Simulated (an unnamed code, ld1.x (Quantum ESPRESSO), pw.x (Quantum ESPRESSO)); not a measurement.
## pw.x on fcc Au: one setting changed

Potential: PAW, ld1.x (Quantum ESPRESSO) 7.5, PBE; core [Xe] 4f14, reference 5d10 6s1 6p0; waves: 6s (bound): rcut 2.00, rcutus 2.30 bohr; 6s channel at 0.65 Ry: rcut 2.00, rcutus 2.30 bohr; 6p (bound, empty): rcut 3.20, rcutus 3.40 bohr; 6p channel at 0.35 Ry: rcut 3.20, rcutus 3.40 bohr; 5d (bound): rcut 1.85, rcutus 2.05 bohr; 5d channel at 0.25 Ry: rcut 1.85, rcutus 2.05 bohr; local part: all-electron potential smoothed inside 2.40 bohr (lloc = -1); core correction: Bessel-smoothed model core inside 1.60 bohr; augmentation: PSQ, inside the norm-conserving radii.

The reference run (k-mesh 14³, cutoffs 55/440 Ry, Fermi–Dirac 0.01 Ry, mixing_beta 0.4, conv_thr 1e-9, no spin) gives -0.18 GPa at 18.157 Å³/atom, where all-electron LAPW gives -1.41 GPa. This run, with its own iteration cap, changes tot_charge to 3, a wrong or extreme entry chosen on purpose.

```
&control
  calculation='scf', prefix='x', pseudo_dir='./', outdir='./tmp', tstress=.true., disk_io='none'
/
&system
  ibrav=0, nat=1, ntyp=1, ecutwfc=55, ecutrho=440, nbnd=13,
  occupations='smearing', smearing='fd', degauss=0.01, tot_charge=3
/
&electrons
  conv_thr=1e-09, mixing_beta=0.4, electron_maxstep=70
/
ATOMIC_SPECIES
Au 1.0 Au.UPF
CELL_PARAMETERS angstrom
  0.00000000 2.08611398 2.08611398
  2.08611398 0.00000000 2.08611398
  2.08611398 2.08611398 0.00000000
ATOMIC_POSITIONS crystal
Au 0.0000 0.0000 0.0000
K_POINTS automatic
14 14 14 0 0 0
```

```bash
pw.x < Au.scf.in > Au.scf.out
```

Problem. How does the run end?

Solution. It converges in 15 iterations; the free energy moves by -33.62 eV/atom and the pressure by -529.29 GPa. The cell is charged against a uniform background, so energy and pressure depend on the zero of the potential and are not those of the crystal.

```
Message from routine setup:
     using ibrav=0 with symmetry is DISCOURAGED, use correct ibrav instead
     lattice parameter (alat)  =       5.5751  a.u.
     unit-cell volume          =     122.5295 (a.u.)^3
     number of electrons       =         8.00
     number of Kohn-Sham states=           13
     kinetic-energy cutoff     =      55.0000  Ry
     charge density cutoff     =     440.0000  Ry
     scf convergence threshold =      1.0E-09
     Exchange-correlation= SLA  PW   PBX  PBC
     number of k points=   104  Fermi-Dirac smearing, width (Ry)=  0.0100
     iteration #  1     ecut=    55.00 Ry     beta= 0.40
     total energy              =    -777.60538552 Ry
     estimated scf accuracy    <       0.75134524 Ry
     iteration #  2     ecut=    55.00 Ry     beta= 0.40
     total energy              =    -777.57782652 Ry
     estimated scf accuracy    <       0.09434404 Ry
     iteration #  3     ecut=    55.00 Ry     beta= 0.40
     total energy              =    -777.60537667 Ry
     estimated scf accuracy    <       0.01166122 Ry
     iteration #  4     ecut=    55.00 Ry     beta= 0.40
     total energy              =    -777.60496302 Ry
     estimated scf accuracy    <       0.00889551 Ry
     iteration #  5     ecut=    55.00 Ry     beta= 0.40
     total energy              =    -777.60947798 Ry
     estimated scf accuracy    <       0.00383512 Ry
     iteration #  6     ecut=    55.00 Ry     beta= 0.40
     total energy              =    -777.60903512 Ry
     estimated scf accuracy    <       0.00183430 Ry
     [... 3 iterations left out ...]
     iteration # 10     ecut=    55.00 Ry     beta= 0.40
     total energy              =    -777.60905667 Ry
     estimated scf accuracy    <       0.00000997 Ry
     iteration # 11     ecut=    55.00 Ry     beta= 0.40
     total energy              =    -777.60905659 Ry
     estimated scf accuracy    <       0.00000200 Ry
     iteration # 12     ecut=    55.00 Ry     beta= 0.40
     total energy              =    -777.60905675 Ry
     estimated scf accuracy    <       0.00000046 Ry
     iteration # 13     ecut=    55.00 Ry     beta= 0.40
     total energy              =    -777.60905683 Ry
     estimated scf accuracy    <       0.00000020 Ry
     iteration # 14     ecut=    55.00 Ry     beta= 0.40
     total energy              =    -777.60905684 Ry
     estimated scf accuracy    <          2.1E-09 Ry
     iteration # 15     ecut=    55.00 Ry     beta= 0.40
     the Fermi energy is     9.2757 ev
!    total energy              =    -777.60905684 Ry
     estimated scf accuracy    <          8.3E-12 Ry
     smearing contrib. (-TS)   =      -0.01553491 Ry
     The total energy is F=E-TS. E is the sum of the following terms:
     one-electron contribution =       7.31817304 Ry
     hartree contribution      =       7.39368829 Ry
     xc contribution           =     -29.21869004 Ry
     ewald contribution        =     -70.36306508 Ry
     one-center paw contrib.   =    -692.72362814 Ry
     convergence has been achieved in  15 iterations
          total   stress  (Ry/bohr**3)                   (kbar)     P=    -5294.75
     Message from routine punch:
     Nothing written, as per user request (disk_io='none')
```

The run took about 29 s on one core of a shared host (Neoverse-V2, 96 threads, 371 GiB, load 10).
